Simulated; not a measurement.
Competing defect configurations in β-Si3N4, charge 0

Calculated with an electronic-structure code (density functional theory, PAW, plane waves); no spin–orbit coupling unless a column names it. Supercell Si18N23, charge 0, a = 7.625 Å, b = 7.625 Å, c = 8.731 Å, α = 90.00°, β = 90.00°, γ = 120.00°, the single k point (¼, ¼, ¼) without its symmetry partners. All starts hold the same atoms, so total energies compare directly. Each was relaxed with PBEsol in a fixed cell; other functionals are single points on PBEsol atoms.

Starts (places in fractions of the cell):
- start 1: a N vacancy at (0.700, 0.670, 0.417)
- start 2: a N vacancy at (0.333, 0.667, 0.417)

Question: Which start is likely to end lowest, and by about how much?

Answer: PBEsol: start 1, by 0.13 eV over the next; HSE06: start 1, by 0.16 eV over the next.

| start | PBEsol energy above the lowest (eV) | HSE06 energy above the lowest (eV) | moment (μB; PBEsol, HSE06) | nearest atoms at the end (Å) |
| --- | --- | --- | --- | --- |
| start 1 | 0.00 | 0.00 | 1.0; 1.0 | Si 1.52, Si 1.66, Si 1.82, N 2.62 |
| start 2 | 0.13 | 0.16 | 1.0; 1.0 | Si 1.46, Si 1.71, Si 1.74, N 2.73 |

The functionals agree on the lowest. By HSE06 the Boltzmann weight of the second against the lowest is about 0.2 at 1000 K, before site counts and vibrations.

Nearest atoms count from the first placed atom, else from the first vacant site. Each end is a point of small forces, not tested as a minimum, and a lower structure may exist that no start reached.

Cost: 3 of the runs behind this (inputs of 41 atoms) took 27 to 90 s of wall time each, on 7 threads (processor not recorded). Among them: PBEsol relaxation, 34 s; HSE06 single point, 90 s. Each time covers all that its run computed. The program was a development build.
